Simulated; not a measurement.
Here is an unrelaxed guess for BF3.

```cif
data_structure
_symmetry_space_group_name_H-M 'I4/mmm'
_symmetry_Int_Tables_number 139
_cell_length_a 6.5286
_cell_length_b 6.5286
_cell_length_c 6.5286
_cell_angle_alpha 90.000
_cell_angle_beta 90.000
_cell_angle_gamma 90.000
_cell_volume 278.26
loop_
_atom_site_label
_atom_site_type_symbol
_atom_site_symmetry_multiplicity
_atom_site_Wyckoff_symbol
_atom_site_fract_x
_atom_site_fract_y
_atom_site_fract_z
_atom_site_occupancy
B1 B 8 f 0.25000 0.25000 0.75000 1
F1 F 8 h 0.29147 0.29147 0.00000 1
F2 F 16 n 0.75000 0.00000 0.20853 1
```

Level of theory: DFT PBE, scalar-relativistic, plane waves, PAW. Plane waves to 420 eV, a k mesh through Γ of 4×4×4 on the computed 16-atom cell and Gaussian smearing (0.10 eV); no spin polarisation.

Energies over the elements count from the elements' standard structures at the same level (F₂ as a molecule), with no fitted energy shifts.

**Question.** Estimate its pressure, forces and energy as it stands.

**Answer.** The pressure is -9.6 GPa (the mean over three directions, positive in compression), the largest force is 0.30 eV/Å, and the energy is −1.87 eV/atom against the elements. The shortest distance is 1.65 Å.

**Question.** How much does it gain on relaxing, and where does it end?

**Answer.** Relaxing gains under 0.03 eV/atom in 9 ionic steps and ends at −1.896 eV/atom on the finer mesh. The symmetry stays I4/mmm (No. 139). The volume per atom shrinks by 7.1 %, from 8.7 to 8.1 Å³. The shortest distance goes from 1.65 Å (B–F) to 1.63 Å (B–F). Conventional cell: a = 6.397 Å, c = 6.319 Å. B has 6 F at 1.63–1.64 Å; F on a site of symmetry m2m has 2 B at 1.64 Å; F on a site of symmetry m is surrounded by 2 B at 1.63 Å.

The last run used a 6×6×6 mesh for its 16-atom cell and Gaussian smearing of 0.02 eV. The relaxation can't lower the symmetry of the start. Symmetry constrained the relaxation, so the result can be a saddle point.

Wall times with 16 atoms in the input, where recorded: PBE single point, 13 s; PBE cell relaxation (2 runs), 52 to 96 s each. They ran on one thread of Intel Xeon at 2.5 GHz (Skylake/Cascade Lake). Launch command: `dft run input.yaml --threads 1 --pin off --max-ram 2560MiB --backend cpu --events-out ev --progress --plain --runs-dir out`. Each time covers all that its run computed. The hosts were shared, and the program was a development build.
